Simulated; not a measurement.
**Co started on a Sn site in rutile SnO2, 72 atoms, charge +1**

Level of theory: DFT, PBEsol, PAW, plane waves.

Command:

```sh
dft run in.yaml --threads 8 --pin off --max-ram 118750MiB --runs-dir r --events-out ev --progress --plain --backend cuda --devices 0, --max-vram 170GiB
```

The input less its lattice and atoms:

```yaml
crystal:
  symmetry: { detect: false }
kpoints:
  mp_grid: { grid: [1, 1, 1], shift: [0.25, 0.25, 0.25] }
hamiltonian:
  xc: pbesol
total_charge: 1
scf:
  occupations: { method: fermi_dirac, width: 0.01 }
relax:
  f_tol: 0.03
  max_steps: 80
  escape_saddle: false
  adjacent_minimum: "off"
output:
  forces: true
  eigenvalues: true
  populations: true
  charged_corrections: { epsilon: 12 }
```

Start:

```
Sn Co O
1.0
     9.53809    0.00000    0.00000
     0.00000    9.53809    0.00000
     0.00000    0.00000    9.63630
Sn Co O
23 1 48
Direct
  0.00192 0.99644 0.00022
  0.99925 0.00114 0.33154
  0.00021 0.99852 0.66978
  0.99840 0.50057 0.00108
  0.00003 0.50094 0.32813
  0.99857 0.49748 0.66890
  0.49905 0.00130 0.99845
  0.49960 0.00212 0.33303
  0.50099 0.99783 0.66901
  0.49613 0.49934 0.00120
  0.50002 0.50146 0.67247
  0.25268 0.25069 0.16899
  0.24701 0.24891 0.50144
  0.25119 0.24969 0.83656
  0.25001 0.75289 0.16369
  0.24971 0.75112 0.49703
  0.25193 0.74963 0.83195
  0.74952 0.24979 0.17013
  0.75091 0.25011 0.50226
  0.74771 0.24717 0.83135
  0.74984 0.75130 0.16993
  0.74497 0.74896 0.49854
  0.74862 0.75016 0.83507
  0.49883 0.49823 0.32909
  0.15503 0.15329 0.99972
  0.15386 0.15224 0.33434
  0.15237 0.15455 0.66509
  0.15241 0.65096 0.00023
  0.15267 0.65588 0.33208
  0.15112 0.65269 0.66558
  0.65696 0.15438 0.00088
  0.65195 0.15289 0.33517
  0.65341 0.15090 0.66633
  0.65283 0.65527 0.99964
  0.65292 0.65346 0.33516
  0.65437 0.64940 0.66353
  0.34567 0.34748 0.99927
  0.34663 0.35075 0.33792
  0.34916 0.34806 0.66481
  0.34274 0.84609 0.00176
  0.34721 0.85174 0.33494
  0.34416 0.84957 0.66585
  0.84501 0.34758 0.99940
  0.84516 0.34608 0.33293
  0.84586 0.34539 0.66800
  0.84697 0.84837 0.99631
  0.84788 0.84436 0.33179
  0.84438 0.84851 0.66759
  0.09843 0.41094 0.16590
  0.09409 0.40326 0.49769
  0.09715 0.39950 0.83303
  0.09622 0.90096 0.16599
  0.09618 0.90002 0.50387
  0.09692 0.90580 0.83406
  0.59768 0.40275 0.16772
  0.59826 0.39984 0.49943
  0.59771 0.40547 0.83453
  0.59747 0.90424 0.16514
  0.59828 0.90220 0.49990
  0.59475 0.90146 0.83130
  0.40583 0.10101 0.16405
  0.40151 0.09424 0.50306
  0.40451 0.09480 0.83162
  0.40303 0.59624 0.16542
  0.40650 0.59693 0.49918
  0.40622 0.59676 0.83261
  0.90137 0.09599 0.16825
  0.90087 0.09628 0.49961
  0.90137 0.09597 0.83350
  0.90591 0.59608 0.17014
  0.90070 0.60031 0.49677
  0.90265 0.59585 0.83107
```

Steps:

| step | energy less the first (eV) | largest force component (eV/Å) |
| --- | --- | --- |
| start | 0.000 | 2.104 |
| 1 | -1.360 | 0.858 |
| 2 | -1.737 | 0.147 |
| 3 | -1.748 | 0.062 |
| 4 | -1.750 | 0.022 |

End:

```
Sn Co O
1.0
     9.53809    0.00000    0.00000
     0.00000    9.53809    0.00000
     0.00000    0.00000    9.63630
Sn Co O
23 1 48
Direct
  0.99966 0.99990 0.00081
  0.99962 0.99991 0.33336
  0.99983 0.00007 0.66594
  0.99974 0.50018 0.00044
  0.99983 0.50000 0.33337
  0.99971 0.49990 0.66626
  0.49988 0.00008 0.00043
  0.49967 0.00018 0.33337
  0.49966 0.00005 0.66627
  0.49972 0.49997 0.00356
  0.49974 0.50006 0.66316
  0.25343 0.25376 0.16725
  0.25346 0.25379 0.49943
  0.24835 0.24870 0.83338
  0.25168 0.74813 0.16856
  0.25168 0.74821 0.49819
  0.25090 0.74890 0.83336
  0.74789 0.25194 0.16856
  0.74793 0.25193 0.49818
  0.74866 0.25115 0.83337
  0.74593 0.74626 0.16725
  0.74594 0.74623 0.49952
  0.75110 0.75139 0.83334
  0.49992 0.50022 0.33332
  0.15353 0.15370 0.00183
  0.15716 0.15745 0.33332
  0.15359 0.15385 0.66495
  0.15741 0.64981 0.00186
  0.15190 0.65360 0.33342
  0.15729 0.64975 0.66488
  0.64955 0.15766 0.00185
  0.65335 0.15215 0.33342
  0.64956 0.15750 0.66489
  0.65184 0.65226 0.99936
  0.64107 0.64143 0.33343
  0.65191 0.65224 0.66743
  0.34747 0.34786 0.99936
  0.35835 0.35876 0.33325
  0.34756 0.34791 0.66731
  0.34995 0.84264 0.00183
  0.34568 0.84849 0.33330
  0.34993 0.84251 0.66492
  0.84227 0.35028 0.00183
  0.84816 0.34600 0.33332
  0.84215 0.35020 0.66491
  0.84590 0.84613 0.00180
  0.84220 0.84244 0.33340
  0.84596 0.84628 0.66487
  0.09840 0.40455 0.16718
  0.09821 0.40448 0.49946
  0.09429 0.40140 0.83338
  0.09705 0.90240 0.16766
  0.09725 0.90261 0.49907
  0.09723 0.90246 0.83338
  0.59058 0.40939 0.18240
  0.59057 0.40938 0.48432
  0.59567 0.40401 0.83339
  0.59519 0.90160 0.16731
  0.59506 0.90131 0.49944
  0.59838 0.90547 0.83336
  0.40432 0.09880 0.16717
  0.40418 0.09854 0.49947
  0.40114 0.09467 0.83337
  0.40914 0.59092 0.18236
  0.40917 0.59095 0.48428
  0.40379 0.59601 0.83340
  0.90216 0.09734 0.16765
  0.90232 0.09746 0.49907
  0.90227 0.09751 0.83339
  0.90120 0.59544 0.16730
  0.90101 0.59539 0.49947
  0.90518 0.59869 0.83335
```

The run converged.

Time: 6 s of wall time on one NVIDIA GB200 with 8 processor threads, on a host shared with other runs; peak host memory 1.9 GiB.

How much energy did the relaxation gain, and which atom moved most?

1.75 eV in 4 steps, from a start with small random displacements; atom 56 (O) moved 0.19 Å, the median atom 0.04 Å (drift of the whole cell removed).

The run had no spin, and a state with a moment may lie lower. The one k point has no symmetry partners, which can distort the end along one axis.
